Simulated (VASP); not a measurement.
TcO2:

```
CELL_PARAMETERS angstrom
0.00000 2.45069 2.45069
2.45069 0.00000 2.45069
2.45069 2.45069 0.00000
ATOMIC_POSITIONS crystal
Tc 0.00000 0.00000 0.00000
O 0.25000 0.25000 0.25000
O 0.75000 0.75000 0.75000
```

The cell comes from a database or a generator and needn't be the stable form of this composition.

Base run:

```yaml
Program: VASP 6.6.1
Functional: PBEsol
Potentials_or_basis: VASP PAW PBE potentials, release 64 (Tc_pv, O)
Cutoff: 520 eV
k_mesh: 7 × 7 × 7
Occupations: gaussian, width 0.05 eV
Spin: no spin polarisation
Hubbard_terms: Tc d U = 8 eV
```

Its results: band gap on the k mesh none (metal or under the smearing width); pressure -5.2 GPa.

**Question.** After a change of settings the same cell gave: band gap on the k mesh none (metal or under the smearing width); pressure -7.9 GPa; net moment -1.00 μB per cell; site moments Tc -0.91; O -0.06 μB. Which change was it?
A. spin from no spin polarisation to collinear spin, ferromagnetic start
B. spin from no spin polarisation to collinear spin, random start; hubbard terms from Tc d U = 8 eV to Tc d U = 7 eV
C. spin from no spin polarisation to collinear spin, random start; further incar settings from ALGO = Fast; EDIFF = 1e-06 to ALGO = Normal; EDIFF = 1e-06

**Answer.** B.

Caveats: the PAW data sets were made with another functional, which shifts forces and pressure a little; an odd number of electrons without spin polarisation forces a metal (some runs); a magnetic or distorted state may lie lower (some runs); U without spin polarisation on a metal has little footing (some runs).

Not every run made on this cell is shown here.

Time and hardware: 5 timed runs behind this (PBEsol+U single point; inputs of 3 atoms) took 18 to 50 s of wall time each (median 32 s), on one MPI rank of Intel Xeon Platinum 8259CL (Skylake/Cascade Lake). Launch command: `mpirun -np 1 vasp_std > vasp.out`. The hosts were shared with other jobs.
